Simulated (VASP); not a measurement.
# Si3Ge (Cm) in VASP: relaxation of cell and atoms with PBE

Aim: the relaxation of cell and atoms of Si3Ge with PBE.

All numbers are computed with VASP 6.6.1; they aren't measurements. Logs are shortened: lines on timing, memory, paths and dates and some standing lists are left out, and cuts for length are marked.

### 1 The structure

Symmetry: Cm, No. 8, monoclinic system. Conventional cell: a = 13.491 Å, b = 7.789 Å, c = 7.789 Å, α = 90.00°, β = 125.26°, γ = 90.00°. Si (site symmetry m) is surrounded by 3 Si at 2.38 Å and 1 Ge at 2.38 Å. Si (site symmetry 1) is surrounded by 3 Si at 2.38 Å and 1 Ge at 2.38 Å. Si (site symmetry 1) is surrounded by 2 Si at 2.38 Å and 2 Ge at 2.38 Å. Si (site symmetry m) has 3 Si at 2.38 Å and 1 Ge at 2.38 Å as nearest neighbours. Si (site symmetry 1) is surrounded by 4 Si at 2.38 Å. Si (site symmetry 1) is surrounded by 3 Si at 2.38 Å and 1 Ge at 2.38 Å. Si (site symmetry m) has 2 Si at 2.38 Å and 2 Ge at 2.38 Å as nearest neighbours. Around Si (site symmetry m) lie 2 Si at 2.38 Å and 2 Ge at 2.38 Å.

The cell comes from a database or a generator and needn't be the stable form of this composition.

### 2 Relaxation of cell and atoms, PBE

The input, INCAR:

```
SYSTEM = Si3Ge
PREC = Accurate
ENCUT = 400
EDIFF = 1E-6
ISMEAR = 0
SIGMA = 0.01
LREAL = .False.
LASPH = .True.
NELM = 60
ALGO = Fast
ISIF = 3
LWAVE = .False.
LCHARG = .False.
GGA = PE
IBRION = 2
NSW = 60
EDIFFG = -0.005
```

The input, KPOINTS:

```
Automatic mesh
0
Gamma
  6 6 6
  0 0 0
```

The input, POSCAR:

```
Si3Ge
1.0
    0.0000000000      5.5075000000      5.5075000000
    5.5075000000      0.0000000000      5.5075000000
    5.5075000000      5.5075000000      0.0000000000
Si Ge
12 4
Direct
    0.0000000000      0.0000000000      0.0000000000
    0.0000000000      0.5000000000      0.0000000000
    0.0000000000      0.5000000000      0.5000000000
    0.1250000000      0.1250000000      0.1250000000
    0.1250000000      0.6250000000      0.1250000000
    0.1250000000      0.6250000000      0.6250000000
    0.5000000000      0.0000000000      0.0000000000
    0.5000000000      0.0000000000      0.5000000000
    0.5000000000      0.5000000000      0.0000000000
    0.5000000000      0.5000000000      0.5000000000
    0.6250000000      0.1250000000      0.1250000000
    0.6250000000      0.1250000000      0.6250000000
    0.0000000000      0.0000000000      0.5000000000
    0.1250000000      0.1250000000      0.6250000000
    0.6250000000      0.6250000000      0.1250000000
    0.6250000000      0.6250000000      0.6250000000
```

Potentials or basis: VASP PAW PBE potentials, release 64 (Si, Ge_d).

Started as:

```sh
> cat potpaw_PBE.64/Si/POTCAR potpaw_PBE.64/Ge_d/POTCAR > POTCAR
> mpirun -np 1 vasp_std > vasp.out
```

OUTCAR:

```text
SYSTEM = Si3Ge
   PREC = Accurate
   ENCUT = 400
   EDIFF = 1E-6
   ISMEAR = 0
   LREAL = .False.
   LASPH = .True.
   NELM = 60
   ISIF = 3
   GGA = PE
   IBRION = 2
   NSW = 60
   EDIFFG = -0.005

 ion  position               nearest neighbor table
   1  0.000  0.000  0.000-   4 2.38   5 2.38  11 2.38  14 2.38
   2  0.000  0.500  0.000-   4 2.38   5 2.38   6 2.38  15 2.38
   3  0.000  0.500  0.500-   5 2.38   6 2.38  14 2.38  16 2.38
   4  0.125  0.125  0.125-   1 2.38   2 2.38   7 2.38  13 2.38
   5  0.125  0.625  0.125-   1 2.38   2 2.38   3 2.38   9 2.38
   6  0.125  0.625  0.625-   2 2.38   3 2.38  10 2.38  13 2.38
[... 8 lines left out ...]
  15  0.625  0.625  0.125-   2 2.38   7 2.38   9 2.38  10 2.38
  16  0.625  0.625  0.625-   3 2.38   8 2.38   9 2.38  10 2.38

  LATTYP: Found a face centered cubic cell.
 ALAT       =    11.0150000000

  Lattice vectors:

 A1 = (   0.0000000000,   5.5075000000,   5.5075000000)
 A2 = (   5.5075000000,   0.0000000000,   5.5075000000)
 A3 = (   5.5075000000,   5.5075000000,   0.0000000000)

Analysis of symmetry for initial positions (statically):
=====================================================================
 Subroutine PRICEL returns:
 Original cell was already a primitive cell.

 Routine SETGRP: Setting up the symmetry group for a
 face centered cubic supercell.

 Subroutine GETGRP returns: Found  2 space group operations
 (whereof  2 operations were pure point group operations)
 out of a pool of 48 trial point group operations.

The static configuration has the point symmetry C_1h.

Analysis of symmetry for dynamics (positions and initial velocities):
=====================================================================
 Subroutine PRICEL returns:
 Original cell was already a primitive cell.

 Routine SETGRP: Setting up the symmetry group for a
 face centered cubic supercell.

 Subroutine GETGRP returns: Found  2 space group operations
 (whereof  2 operations were pure point group operations)
 out of a pool of 48 trial point group operations.

The dynamic configuration has the point symmetry C_1h.

 Subroutine INISYM returns: Found  2 space group operations
 (whereof  2 operations are pure point group operations),
 and found     1 'primitive' translations

----------------------------------------------------------------------------------------

                                     Primitive cell

  volume of cell :     334.1131

  direct lattice vectors                    reciprocal lattice vectors
     0.000000000  5.507500000  5.507500000    -0.090785293  0.090785293  0.090785293
     5.507500000  0.000000000  5.507500000     0.090785293 -0.090785293  0.090785293
     5.507500000  5.507500000  0.000000000     0.090785293  0.090785293 -0.090785293

  length of vectors
     7.788781195  7.788781195  7.788781195     0.157244740  0.157244740  0.157244740

  position of ions in fractional coordinates (direct lattice)
     0.000000000  0.000000000  0.000000000
     0.000000000  0.500000000  0.000000000
     0.000000000  0.500000000  0.500000000
     0.125000000  0.125000000  0.125000000
     0.125000000  0.625000000  0.125000000
     0.125000000  0.625000000  0.625000000
[... 8 lines left out ...]
     0.625000000  0.625000000  0.125000000
     0.625000000  0.625000000  0.625000000

  ion indices of the primitive-cell ions
   primitive index   ion index
                 1           1
                 2           2
                 3           3
                 4           4
                 5           5
                 6           6
[... 8 lines left out ...]
                15          15
                16          16

----------------------------------------------------------------------------------------

 KPOINTS: Automatic mesh

Automatic generation of k-mesh.
 Grid dimensions read from file:
 generate k-points for:    6    6    6

 Generating k-lattice:

  Cartesian coordinates                     Fractional coordinates (reciprocal lattice)
    -0.015130882  0.015130882  0.015130882     0.166666667  0.000000000  0.000000000
     0.015130882 -0.015130882  0.015130882     0.000000000  0.166666667  0.000000000
     0.015130882  0.015130882 -0.015130882     0.000000000  0.000000000  0.166666667

  Length of vectors
     0.026207457  0.026207457  0.026207457

  Shift w.r.t. Gamma in fractional coordinates (k-lattice)
     0.000000000  0.000000000  0.000000000

 Subroutine IBZKPT returns following result:
 ===========================================

 Found     68 irreducible k-points:

 Following reciprocal coordinates:
            Coordinates               Weight
  0.000000  0.000000  0.000000      1.000000
  0.166667  0.000000  0.000000      4.000000
  0.000000  0.000000  0.166667      2.000000
  0.166667  0.166667  0.166667      2.000000
  0.333333  0.000000  0.000000      4.000000
  0.000000  0.000000  0.333333      2.000000
[... 16 lines left out ...]
  0.166667  0.166667 -0.333333      2.000000
  0.500000  0.333333  0.500000      4.000000
 [... further k-points ...]
   k-points           NKPTS =     68   k-points in BZ     NKDIM =     68   number of bands    NBANDS=     62
   number of dos      NEDOS =    301   number of ions     NIONS =     16
   total plane-waves  NPLWV = 157464
   dimension x,y,z NGX =    54 NGY =   54 NGZ =   54
   dimension x,y,z NGXF=   108 NGYF=  108 NGZF=  108
   ions per type =              12   4
   NGX,Y,Z   is equivalent  to a cutoff of  11.53, 11.53, 11.53 a.u.
   NGXF,Y,Z  is equivalent  to a cutoff of  23.05, 23.05, 23.05 a.u.
 SYSTEM =  Si3Ge
   PREC   = accura    normal or accurate (medium, high low for compatibility)
   ISTART =      0    job   : 0-new  1-cont  2-samecut
   ICHARG =      2    charge: 1-file 2-atom 10-const
   ISPIN  =      1    spin polarized calculation?
   LNONCOLLINEAR =      F non collinear calculations
   LSORBIT =      F    spin-orbit coupling
   LASPH  =      T    aspherical Exc in radial PAW
   ENCUT  =  400.0 eV  29.40 Ry    5.42 a.u.  12.70 12.70 12.70*2*pi/ulx,y,z
   NELM   =     60;   NELMIN=  2; NELMDL= -5     # of ELM steps
   EDIFF  = 0.1E-05   stopping-criterion for ELM
   LREAL  =      F    real-space projection
   EDIFFG = -.5E-02   stopping-criterion for IOM
   NSW    =     60    number of steps for IOM
   IBRION =      2    ionic relax: 0-MD 1-quasi-New 2-CG
   NFREE  =      1    steps in history (QN), initial steepest desc. (CG)
   ISIF   =      3    stress and relaxation
   ISYM   =      2    0-nonsym 1-usesym 2-fastsym
   POTIM  = 0.5000    time-step for ionic-motion
   TEBEG  =    0.0;   TEEND  =   0.0 temperature during run
   PSTRESS=    0.0 pullay stress
   NELECT =     104.0000    total number of electrons
   NUPDOWN=      -1.0000    fix difference up-down
   EMIN   =  10.00;   EMAX   =-10.00  energy-range for DOS
   EFERMI =   0.00;   METHOD = LEGACY
   ISMEAR =     0;   SIGMA  =   0.01  broadening in eV -4-tet -1-fermi 0-gaus
   EFERMI_NEDOS =   21; number of points for ismear=-14 and -15
   IALGO  =     68    algorithm
   IMIX   =      4    mixing-type and parameters
     AMIX     =   0.40;   BMIX     =  1.00
     AMIX_MAG =   1.60;   BMIX_MAG =  1.00
  volume/ion in A,a.u.               =      20.88       140.92
  Fermi-wavevector in a.u.,A,eV,Ry     =   1.109485  2.096623 16.748187  1.230957
  Thomas-Fermi vector in A             =   2.246025
   LORBIT       =      0    0 simple, 1 ext, 2 COOP (PROOUT), +10 PAW based schemes
   GGA     = PE    functional components
   LHFCALC =     F    Hartree Fock is set to
   AEXX    =    0.0000 exact exchange contribution
   IVDW    =     0    specifies the selected vdW correction
   LEPSILON=     F    determine dielectric tensor
   LRPA    =     F    only Hartree local field effects (RPA)
 conjugate gradient relaxation of ions
 non-spin polarized calculation
 RMM-DIIS sequential band-by-band and
 Gauss-broadening in eV      SIGMA  =   0.01
  energy-cutoff  :      400.00
  volume of cell :      334.11
 maximum number of plane-waves:      6106
 NGX is ok and might be reduce to    54
   NGX = 25   NGY = 25   NGZ = 25

--------------------------------------- Ionic step        1  -------------------------------------------

 number of electron     104.0000040 magnetization

 Free energy of the ion-electron system (eV)
  ---------------------------------------------------
  ext. energy  EPLUGINS =         0.00000000
  ---------------------------------------------------
  free energy    TOTEN  =       -82.85375183 eV

  energy without entropy =      -82.85375183  energy(sigma->0) =      -82.85375183

------------------------ aborting loop because EDIFF is reached ----------------------------------------

  FORCE on cell =-STRESS in cart. coord.  units (eV):
  Direction    XX          YY          ZZ          XY          YZ          ZX
  --------------------------------------------------------------------------------------
  -------------------------------------------------------------------------------------
  Total        2.0521560      2.0521560      2.0395544      0.0408327      0.0413600      0.0413600
  in kB        9.8407330      9.8407330      9.7803043      0.1958054      0.1983343      0.1983342
  external PRESSURE =       9.8205901 kB  Pullay stress =       0.0000000 kB
[... 131 lines left out ...]
  FREE ENERGIE OF THE ION-ELECTRON SYSTEM (eV)
  ---------------------------------------------------
  free  energy   TOTEN  =       -82.9487077250 eV

  energy  without entropy=      -82.9487077250  energy(sigma->0) =      -82.94870772

[... ionic steps 4 to 9 ...]

--------------------------------------- Ionic step       10  -------------------------------------------

 number of electron     104.0000045 magnetization

------------------------ aborting loop because EDIFF is reached ----------------------------------------
[... 95 lines left out ...]
--------------------------------------- Ionic step       12  -------------------------------------------

 number of electron     104.0000045 magnetization

 Free energy of the ion-electron system (eV)
  ---------------------------------------------------
  ext. energy  EPLUGINS =         0.00000000
  ---------------------------------------------------
  free energy    TOTEN  =       -82.95679181 eV

  energy without entropy =      -82.95679181  energy(sigma->0) =      -82.95679181

 E-fermi :   5.4254     XC(G=0):  -9.4635

 val. band max:        5.3808929285   @ k =   0.0000   0.0000   0.0000
 cond. band min:       5.8047148947   @ k =   0.0000   0.0000   0.0000
 fundamental gap:      0.4238219662
 Fermi energy:         5.4254312713

 k-point     1 :       0.0000    0.0000    0.0000
  band No.  band energies     occupation
      1     -18.9419      2.00000
      2     -18.8593      2.00000
      3     -18.8590      2.00000
      4     -18.8370      2.00000
      5     -18.8359      2.00000
      6     -18.8356      2.00000
[... 1549 lines left out ...]
     61       8.3948      0.00000
     62       8.6220      0.00000

 [... further k-points ...]

------------------------ aborting loop because EDIFF is reached ----------------------------------------

  FORCE on cell =-STRESS in cart. coord.  units (eV):
  Direction    XX          YY          ZZ          XY          YZ          ZX
  --------------------------------------------------------------------------------------
  -------------------------------------------------------------------------------------
  Total       -0.0708848     -0.0708848     -0.0717550     -0.0118379     -0.0114707     -0.0114708
  in kB       -0.3358364     -0.3358364     -0.3399594     -0.0560852     -0.0543457     -0.0543460
  external PRESSURE =      -0.3372107 kB  Pullay stress =       0.0000000 kB
[... 31 lines left out ...]
  FREE ENERGIE OF THE ION-ELECTRON SYSTEM (eV)
  ---------------------------------------------------
  free  energy   TOTEN  =       -82.9567918060 eV

  energy  without entropy=      -82.9567918060  energy(sigma->0) =      -82.95679181

 reached required accuracy - stopping structural energy minimisation
```

It took 2.1 h on 1 thread of Intel Xeon Platinum 8488C (Sapphire Rapids), shared host; peak memory 0.87 GiB.

Results:

* Free energy: -82.9568 eV
* Relaxed volume: 21.14 Å³/atom
* Relaxed cell: a = 7.820 Å, b = 7.820 Å, c = 7.820 Å, α = 60.01°, β = 60.01°, γ = 60.01°
* Space group after relaxing (to 0.05 Å): Cm (No. 8)
* Energy gained by relaxing: 6.4 meV/atom
* Ionic steps: 12
* Pressure after relaxing: 0.0 GPa
* Largest force after relaxing: 0.005 eV/Å
* Band gap on the k mesh: 0.42 eV, direct

Forces in eV/Å, atoms in the order of the input:
```
Si   0.002  0.002 -0.002
Si   0.002  0.003 -0.002
Si  -0.003 -0.002  0.002
Si  -0.003 -0.003  0.003
Si  -0.003 -0.002  0.003
Si   0.002  0.003 -0.003
Si   0.003  0.002 -0.002
Si  -0.002 -0.003  0.002
Si   0.003  0.003 -0.002
Si  -0.002 -0.002  0.002
Si  -0.002 -0.003  0.003
Si   0.003  0.002 -0.003
Ge  -0.002 -0.002  0.000
Ge   0.002  0.002 -0.001
Ge  -0.003 -0.003  0.001
Ge   0.002  0.002 -0.003
```

Step by step:
| step | energy change (eV) | largest force (eV/Å) | pressure (GPa) | volume (Å³) |
| --- | --- | --- | --- | --- |
| 1 | 0.0000 | 0.5492 | 0.98 | 334.11 |
| 2 | -0.0947 | 0.1242 | -0.56 | 340.34 |
| 3 | -0.0950 | 0.1058 | -0.61 | 340.64 |
| 4 | -0.1024 | 0.0313 | 0.19 | 337.26 |
| 5 | -0.1030 | 0.0138 | 0.01 | 337.99 |
| 6 | -0.1030 | 0.0136 | 0.05 | 337.94 |
| 7 | -0.1030 | 0.0047 | -0.05 | 338.26 |
| 8 | -0.1030 | 0.0081 | 0.01 | 338.12 |
| 9 | -0.1030 | 0.0047 | -0.04 | 338.18 |
| 10 | -0.1030 | 0.0087 | 0.01 | 338.15 |
| 11 | -0.1030 | 0.0050 | -0.01 | 338.17 |
| 12 | -0.1030 | 0.0049 | -0.03 | 338.17 |

Final structure:
```
Si Ge
1.0
    -0.00055    5.52949    5.52950
     5.52949   -0.00055    5.52950
     5.52936    5.52936   -0.00042
Si Ge
12 4
Cartesian
  5.5458 5.5458 11.0438
  8.2767 5.5457 2.7800
  5.5291 2.7652 2.7976
  1.3653 1.3653 1.3994
  4.1466 1.3833 4.1476
  6.8942 4.1637 4.1300
  5.5457 8.2767 2.7800
  2.7652 5.5291 2.7976
  2.7649 2.7649 5.4965
  5.5287 5.5287 5.4958
  1.3833 4.1466 4.1476
  4.1637 6.8942 4.1300
  8.2758 8.2758 11.0418
  4.1648 4.1648 1.4004
  4.1464 4.1464 6.9108
  6.9119 6.9119 6.9112
```

Levels at points of the mesh, in eV from the valence-band top:
```csv
k point,band 48,band 49,band 50,band 51,band 52,band 53,band 54,band 55,band 56,band 57
"(0.00, 0.00, 0.00)",-1.14,-1.03,-0.03,-0.01,0.00,0.42,0.53,0.70,0.83,0.87
"(0.50, 0.00, 0.00)",-2.16,-0.79,-0.78,-0.77,-0.75,1.35,1.37,1.50,1.52,1.59
"(0.00, 0.00, 0.50)",-2.08,-0.86,-0.86,-0.69,-0.69,1.27,1.35,1.47,1.50,1.60
"(0.50, 0.50, 0.50)",-2.15,-0.79,-0.79,-0.78,-0.76,1.23,1.36,1.51,1.59,1.61
"(0.50, 0.50, 0.00)",-1.74,-1.52,-1.41,-1.27,-1.20,0.96,1.23,2.15,2.22,2.39
"(0.00, 0.50, 0.50)",-1.82,-1.47,-1.36,-1.31,-1.25,1.04,1.17,2.20,2.25,2.34
```
